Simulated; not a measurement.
Input

```yaml
crystal:
  lattice:
    - [2.9752109417, 0.0, 0.0]
    - [-1.4876054708, 2.5766082571, 0.0]
    - [0.0, 0.0, 4.8537300846]
  atoms:
    - { symbol: Li, position: [0.3333333333, 0.6666666667, 0.25] }
    - { symbol: Li, position: [0.6666666667, 0.3333333333, 0.75] }
hamiltonian:
  xc: revpbe
  pseudopotentials:
    kind: paw
    paw:
      Li: "pseudopotentials/Li.paw"
basis:
  ecutwfc: 420
  fft_grid_basis: typed
kpoints:
  mp_grid: { grid: [13, 13, 7], shift: [0, 0, 0] }
magnetization:
  spin_polarized: false
scf:
  occupations: { method: fermi_dirac, width: 0.1 }
  lower_state_search: "off"
output:
  stress: true
```

Terminal output

```
Engine: dft, aarch64-unknown-linux-gnu
Pseudopotentials: kind: paw
Pseudopotential: Li, paw, valence charge 3, recommended cutoff 420 eV (normal) 
Functional definition: revPBE
  parameter kappa = 1.245
  parameter beta = 0.06672455060314922
  exchange = pbe_x(kappa = kappa, mu = beta*pi^2/3)
  correlation = pbe_c(beta = beta)
Crystal: 2 atoms, lattice volume = 37.208 Å³
Basis set: ecut = 420 eV, 713 PW (Γ)
Bands: 7, of which v1, the nominal top of the filled ones, is band 3 counted from 1 (2 counted from 0)
Symmetry: 24 space group operations
Space group: P63/mmc (ITA 194), of the structure as read, at distance tolerance 3.3e-5 Å
k-points: 84 of 1183
Non-local potential: Li, projectors of the file, l = 0: 3, l = 1: 2, l = 2: 1
PAW form: soft (Blöchl's): semilocal exchange-correlation on the pseudo side does not see the compensation charge
PAW one-centre angular grid: Li, 110 points (default); XC on 64 Gauss nodes
Initial density: superposition of atomic densities (neutral atoms: chi_scale 0, normalization atom), corrected by the library's trained network
Initial wavefunctions: pseudopotential atomic-orbital guess
Functional: x = revpbe(κ = 1.245, μ = 0.2195149727645171), c = pbe(β = 0.06672455060314922)
SCF iter   1: F=—  HF=-410.505192 eV  |F-HF|=—  |Δ(HF+E_count)|=         —  Δρ=1.28e-3  dr2=2.15e-4  ethr=1.77e-3  ⟨swp⟩=4.0  Hψ=4025  notcnv=0
SCF iter   2: F=—  HF=-410.504778 eV  |F-HF|=—  |Δ(HF+E_count)|=   4.14e-4  Δρ=6.32e-4  dr2=6.98e-5  ethr=3.59e-6  ⟨swp⟩=2.1  Hψ=1493  notcnv=0
SCF iter   3: F=—  HF=-410.504735 eV  |F-HF|=—  |Δ(HF+E_count)|=   4.28e-5  Δρ=8.77e-5  dr2=2.85e-6  ethr=1.16e-6  ⟨swp⟩=2.3  Hψ=806  notcnv=0
iter 4 did not close the SCF: its close was put off for the readings that it lacked (scf_convergence_deferred on its scf_iter line)
SCF iter   4: F=-410.504737 eV  HF=-410.504737 eV  |F-HF|=2.43e-10  |Δ(HF+E_count)|=   1.84e-6  Δρ=1.52e-6  dr2=8.49e-10  ethr=4.76e-8  ⟨swp⟩=1.6  Hψ=654  notcnv=0
iter 5 did not close the SCF: its close was put off for the readings that it lacked (scf_convergence_deferred on its scf_iter line)
SCF iter   5: F=-410.504737 eV  HF=-410.504737 eV  |F-HF|=2.43e-11  |Δ(HF+E_count)|=  6.29e-10  Δρ=3.10e-7  dr2=3.32e-11  ethr=1.42e-11  ⟨swp⟩=2.1  Hψ=763  notcnv=0
SCF iter   6: F=-410.504737 eV  HF=-410.504737 eV  |F-HF|=1.14e-13  |Δ(HF+E_count)|=  2.76e-11  Δρ=8.52e-9  dr2=2.33e-14  ethr=1.00e-12  ⟨swp⟩=1.0  Hψ=1518  notcnv=0
SCF 1 converged in 6 iterations: F = -410.504737 eV  dr2 = 2.33e-14
SCF converged after 6 iterations
Free energy (F): -410.504737 eV
Harris-Foulkes:  -410.504737 eV  (|F-HF|=1.14e-13)
Internal energy: -410.471375 eV  (E = F + TS)
E sigma→0 (E₀):  -410.488056 eV
Entropy (-TS):   -0.033361 eV (-16.681 meV/atom)
Fermi energy:    1.377270 eV
--- Per-component energies (eV) ---
  E_band       = -180.500509
  E_kinetic    = 43.051035
  E_local      = -259.172263  (includes V_loc(G=0)·N_el)
  E_nonlocal   = -66.471643
  E_hartree    = 76.867095
  E_xc         = -20.553590
  E_vxc        = -26.313413  (∫ρ·V_xc dr)
  E_paw        = -42.934192  (= ΣΔE_a)
  E_vpaw       = -25.328430  (= ΣTr[D̂ρ^β])
  E_aug_tail   = 0.000014  (compensation charges beyond the density's cutoff)
  E_ewald      = -141.257831
  E_smearing   = -0.033361  (= −TS)
  E_closure    = -0.000000  (closes the sum)
  Σ components = -410.504737   (vs F -410.504737, Δ=0.00e0)
--- Stress (GPa, compression-positive) ---
        1.968920      -0.000000      -0.000000
       -0.000000       1.968920       0.000000
       -0.000000       0.000000       2.226297
  P = ⅓ Tr σ = 2.0547 GPa (20.547 kbar)
```

The revPBE equation of state behind this (2 atoms in its input) needed 0.76 s (wall time) on 2 threads (processor not recorded). The program was a development build.
